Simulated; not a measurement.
# YbTl3 (Pm-3m): the equilibrium volume, part 2 of 2

At what volume is YbTl3 (Pm-3m) free of pressure? The cell was built by placing the elements on the sites of a structure type; the runs don't test whether it is the stable form.

DFT PBE, scalar-relativistic, plane waves, PAW. Earlier steps stand in the parts before.

### 4 Full relaxation once more, on the mesh of the new cell

Contents of input.yaml:

```yaml
crystal:
  lattice:
    - [4.8433993465, 0.0, 0.0]
    - [0.0, 4.8433993465, 0.0]
    - [0.0, 0.0, 4.8433993465]
  atoms:
    - { symbol: Yb, position: [0.0, 0.0, 0.0] }
    - { symbol: Tl, position: [0.0, 0.5, 0.5] }
    - { symbol: Tl, position: [0.5, 0.5, 0.0] }
    - { symbol: Tl, position: [0.5, 0.0, 0.5] }
basis:
  ecutwfc: 420
kpoints:
  mp_grid: { grid: [6, 6, 6] }
hamiltonian:
  xc: pbe
scf:
  occupations: { method: gaussian, width: 0.05 }
output:
  forces: true
  stress: true
  eigenvalues: true
  write_density: true
  write_potential: true
  elf: true
  volumetric_format: npy
relax:
  adjacent_minimum: "off"
  f_tol: 0.005
  max_steps: 80
  cell: { stress_tol: 0.05 }
```

Command:

```sh
$ dft run input.yaml --threads 8 --pin off --max-ram 14336MiB --backend cpu --events-out ev --progress --plain --runs-dir out
```

Log, cut to the lines that bear on the results:

```text
Warning: RAYON_NUM_THREADS=8 ignored (pool sized by the plan → 8); use --threads N
[...]
Pseudopotentials: kind: paw
Pseudopotential: Yb, paw, valence charge 24, recommended cutoff 420 eV (normal), Yb.paw
Pseudopotential: Tl, paw, valence charge 13, recommended cutoff 420 eV (normal), Tl.paw
Functional definition: PBE
[...]
Crystal: 4 atoms, lattice volume = 113.619 Å³
Basis set: ecut = 420 eV, 2205 PW (Γ), exchange–correlation on 72×72×72 points (8 copies of the dense FFT grid, shifted against one another)
Bands: 38, of which v1, the nominal top of the filled ones, is band 32 counted from 1 (31 counted from 0)
Symmetry: 48 space group operations
Space group: Pm-3m (ITA 221), of the structure as read, at distance tolerance 4.8e-5 Å
k-points: 20 of 216
[...]
SCF iter   1: F=—  HF=-48128.350440 eV  |F-HF|=—  |Δ(HF+E_count)|=         —  Δρ=1.17e-2  dr2=1.60e-1  ethr=1.77e-3  ⟨swp⟩=6.8  Hψ=3047  notcnv=0
[...]
  atom   4  Tl     0.00000000     0.00000000    -0.00000000
[...]
--- Stress (GPa, compression-positive) ---
       -0.010070      -0.000000      -0.000000
        0.000000      -0.010070      -0.000000
       -0.000000      -0.000000      -0.010070
  P = ⅓ Tr σ = -0.0101 GPa (-0.101 kbar)
--- Band table (eV; the first three rows and the last of 20) ---
[...]
--- Relaxed structure (2 steps of the walk, 2 accepted, 1 SCFs on fresh bases) ---
  F+E_penalty+E_count = -48128.33065949 eV   max|allowed force component| = 1.967e-29 eV/Å   (the final SCF, on the basis selected at the relaxed cell)
  cell:  # Å, volume = 113.3445 Å³
    - [4.8394968539133005, 3.209883240645393e-35, -6.419766481290786e-35]
    - [3.209883240645393e-35, 4.8394968539133005, 0.0]
    - [-3.209883240645393e-35, 0.0, 4.8394968539133005]
  atoms:
    - { symbol: Yb, position: [-2.513455854232436e-88, -1.97396223245494e-37, -1.0355211711239029e-37] }
    - { symbol: Tl, position: [0.0, 0.5, 0.5] }
    - { symbol: Tl, position: [0.5, 0.5, 1.5532817566858546e-37] }
    - { symbol: Tl, position: [0.5, 6.148406953548133e-38, 0.5] }
```

Wall time 3 s (8 threads of Arm Neoverse V1, shared host); peak memory 0.58 GiB.

Step by step:

| step | energy from step 1 (meV/atom) | largest force component (eV/Å) | pressure (GPa) | volume (Å³/atom) |
| --- | --- | --- | --- | --- |
| 1 | 0.0 | 0.000 | -0.09 | 28.405 |
| 2 | 0.0 | 0.000 | -0.01 | 28.336 |
| 3 | 0.0 | 0.000 | -0.01 | 28.336 |

Step 1 is the start. Step 3 repeats the geometry before it on a plane-wave basis chosen anew for the final cell, which leaves the energy as it was. The run keeps the 48 symmetry operations that it found, so it can't reach a distortion that breaks them.

Read off: volume 28.336 Å³/atom, pressure -0.01 GPa, a metal on this mesh.

### 5 Pressure against volume so far

| step | level | mesh | relaxed | volume (Å³/atom) | pressure (GPa) |
| --- | --- | --- | --- | --- | --- |
| 2 | PBE | 4×4×4 | nothing | 24.786 | 6.51 |
| 3 | PBE | 8×8×8 | all | 28.405 | -0.02 |
| 4 | PBE | 6×6×6 | all | 28.336 | -0.01 |

The cell before and after:

| cell as typed | before | after | change |
| --- | --- | --- | --- |
| a (Å) | 4.628 | 4.839 | +4.6 % |
| b (Å) | 4.628 | 4.839 | +4.6 % |
| c (Å) | 4.628 | 4.839 | +4.6 % |
| volume (Å³/atom) | 24.786 | 28.336 | +14.3 % |
| shortest distance (Å) | 3.273 | 3.422 | +4.6 % |
| space group | Pm-3m | Pm-3m | same |

### 6 Summary of results

What follows sums up all 2 parts. Changes of volume or cell count from the first structure of part 1.

| quantity | value |
| --- | --- |
| volume | 28.336 Å³/atom |
| pressure | -0.01 GPa |
| conventional cell | a = 4.839 Å, b = 4.839 Å, c = 4.839 Å, α = 90.00°, β = 90.00°, γ = 90.00° |
| gap on the mesh | none (metal) |

Over the 3 runs shown the cell moved from 24.79 to 28.34 Å³/atom, a change of +14.3 %, where the pressure is zero within 0.01 GPa. Spin–orbit coupling is left out, though the cell holds Tl; in elements this heavy it can shift levels and gaps by tenths of an eV. Spin polarisation wasn't allowed in this run. No U acts on the 4f shell, so its levels can lie too near the Fermi level.
